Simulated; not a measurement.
## Al and B on the sites of zinc blende: ordering energies of Al3BP4

These are results of DFT PBE, scalar-relativistic, plane waves, PAW, not measurements. All cells share a 420 eV cutoff and Γ-centred k meshes spaced at most about 0.3 Å⁻¹ (2π included). No spin polarisation.

All energies are static (0 K, no zero-point motion). Each row is a relaxed arrangement of Al and B on shared sites of the zinc blende type. The column n gives the unlike atoms among the 12 nearest shared sites, averaged over those sites; energies count from the lowest row.

| row | space group | source | atoms | n (of 12) | V (Å³/atom) | gap on mesh (eV) | ΔE (meV/atom) |
| --- | --- | --- | --- | --- | --- | --- | --- |
| 1 | P-4m2 (No. 115) | invented | 8 | 4.00 | 18.44 | 0.97 | 70 |
| 2 | I-42m (No. 121) | invented | 8 | 6.00 | 18.27 | 1.14 | 0 |
| 3 | P-43m (No. 215) | invented | 8 | 6.00 | 18.36 | 1.04 | ? |

The cell of row 3:

```cif
data_structure
_symmetry_space_group_name_H-M 'P-43m'
_symmetry_Int_Tables_number 215
_cell_length_a 5.2766
_cell_length_b 5.2766
_cell_length_c 5.2766
_cell_angle_alpha 90.000
_cell_angle_beta 90.000
_cell_angle_gamma 90.000
_cell_volume 146.92
loop_
_atom_site_label
_atom_site_type_symbol
_atom_site_symmetry_multiplicity
_atom_site_Wyckoff_symbol
_atom_site_fract_x
_atom_site_fract_y
_atom_site_fract_z
_atom_site_occupancy
Al1 Al 3 c 0.50000 0.00000 0.50000 1
B1 B 1 a 0.00000 0.00000 0.00000 1
P1 P 4 e 0.22591 0.77409 0.77409 1
```

**Question.** Estimate the missing energy, and say where the row ranks.

**Answer.** 47 meV/atom, above row 2 and below row 1. The count n alone doesn't order these rows. Rows 2 and 3 share n and still differ by 47 meV/atom, so farther pairs, strain or a change of electronic state count too. Row 3: Around Al lie 4 P at 2.37 Å; B is surrounded by 4 P at 2.06 Å; P has 1 B at 2.06 Å and 3 Al at 2.37 Å.

Kohn–Sham gaps at this level usually fall short of measured ones. The one arrangement computed on the wurtzite type lies 100 meV/atom higher than the lowest row. Only small cells were tried; in real samples the shared sites are often disordered. Some structure types and database cells were kept out of the candidates from the start, so a known form may be missing.

The main strain in these arrangements probably comes from the size mismatch between boron, which has no p shell in its core, and aluminium, which does. In the cubic cell of row 3, phosphorus has moved off the ideal position towards boron, yet the B–P bond of 2.06 Å remains clearly longer than in boron phosphide, while Al–P at 2.37 Å is close to its length in aluminium phosphide. The minority bonds thus carry most of the stretch.

Rows 2 and 3 have the same count of unlike neighbours, so their difference suggests that the tetragonal arrangement relaxes this misfit better: cubic symmetry fixes both metal sites and lets phosphorus move only along the body diagonal. Across all three rows the energy rises with volume, which fits less complete relaxation but doesn't separate strain from electronic contributions.

The ranking concerns order at fixed composition only; whether even the lowest row would resist separation into the two binary phosphides, which so large a mismatch favours, remains open.

Timing: 4 of the runs behind this (PBE cell relaxation; inputs of 8 atoms) took 29 s to 2.2 min of wall time each, on one thread of Arm Neoverse V1. Launch command: `dft run input.yaml --threads 1 --pin off --max-ram 2560MiB --backend cpu --events-out ev --progress --plain --runs-dir out`. The hosts were shared, so the times are rough. The program was a development build.
